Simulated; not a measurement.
These are results of DFT PBE, scalar-relativistic, plane waves, PAW, not measurements. Each cell gets a short relaxation within its symmetry: 420 eV, a coarse mesh through Γ, smearing of 0.2 eV, at most 16 steps to 0.08 eV/Å and 0.8 GPa. No spin polarisation. Energies are free energies per atom, good to about 0.1 eV/atom between metallic cells, end volumes are rough, and groups of ends are read at 0.1 Å.

Two unrelaxed guesses for TaIr2PtAu3:

A.

```cif
data_structure
_symmetry_space_group_name_H-M 'R-3m:H'
_symmetry_Int_Tables_number 166
_cell_length_a 5.3551
_cell_length_b 5.3551
_cell_length_c 16.9265
_cell_angle_alpha 90.000
_cell_angle_beta 90.000
_cell_angle_gamma 120.000
_cell_volume 420.38
loop_
_atom_site_label
_atom_site_type_symbol
_atom_site_symmetry_multiplicity
_atom_site_Wyckoff_symbol
_atom_site_fract_x
_atom_site_fract_y
_atom_site_fract_z
_atom_site_occupancy
Ta1 Ta 3 a 0.00000 0.00000 0.00000 1
Ir1 Ir 6 c 0.00000 0.00000 0.24832 1
Pt1 Pt 3 b 0.33333 0.66667 0.16667 1
Au1 Au 9 d 0.83333 0.66667 0.16667 1
```

B.

```cif
data_structure
_symmetry_space_group_name_H-M 'P4mm'
_symmetry_Int_Tables_number 99
_cell_length_a 4.2548
_cell_length_b 4.2548
_cell_length_c 8.2984
_cell_angle_alpha 90.000
_cell_angle_beta 90.000
_cell_angle_gamma 90.000
_cell_volume 150.23
loop_
_atom_site_label
_atom_site_type_symbol
_atom_site_symmetry_multiplicity
_atom_site_Wyckoff_symbol
_atom_site_fract_x
_atom_site_fract_y
_atom_site_fract_z
_atom_site_occupancy
Ta1 Ta 1 b 0.50000 0.50000 0.66299 1
Ir1 Ir 2 c 0.50000 0.00000 0.56787 1
Pt1 Pt 1 b 0.50000 0.50000 0.03882 1
Au1 Au 2 c 0.50000 0.00000 0.92121 1
Au2 Au 1 a 0.00000 0.00000 0.35880 1
```

Question: Which is lower as given, and which after relaxing?

Answer: As given, B is lower by 2.87 eV/atom. Relaxed, B is lower by 0.47 eV/atom, so the order holds. A goes from R-3m at 20.0 Å³/atom to R-3m at 17.5 Å³/atom and gains 3.64 eV/atom. B goes from P4mm at 21.5 Å³/atom to P4mm at 18.1 Å³/atom and gains 1.24 eV/atom. The closest pair in A goes from Ir–Au at 2.07 Å to Ir–Pt at 2.67 Å. The closest pair in B goes from Ta–Ir at 2.27 Å to Ta–Ir at 2.54 Å. At the end: counting all near atoms (those within 1.25 times the shortest distance at each site; a plus sign parts nearer from farther groups; a slash parts the counts of unlike sites), A has Ta 12, Ir 4+6, Pt 8, Au 10 and B has Ta 4+4, Ir 10, Pt 12, Au 10/12.

Spin–orbit coupling, which can matter for Au, Ir, Pt and Ta, is left out.

Cost: of two of the runs behind this (PBE cell relaxation; inputs of 7 atoms), the shorter took 84 s of wall time and the longer 2.7 min, on one thread of Arm Neoverse V1. Launch command: `dft run input.yaml --threads 1 --pin off --max-ram 2560MiB --backend cpu --events-out ev --progress --plain --runs-dir out`. The hosts were shared, and the program was a development build.
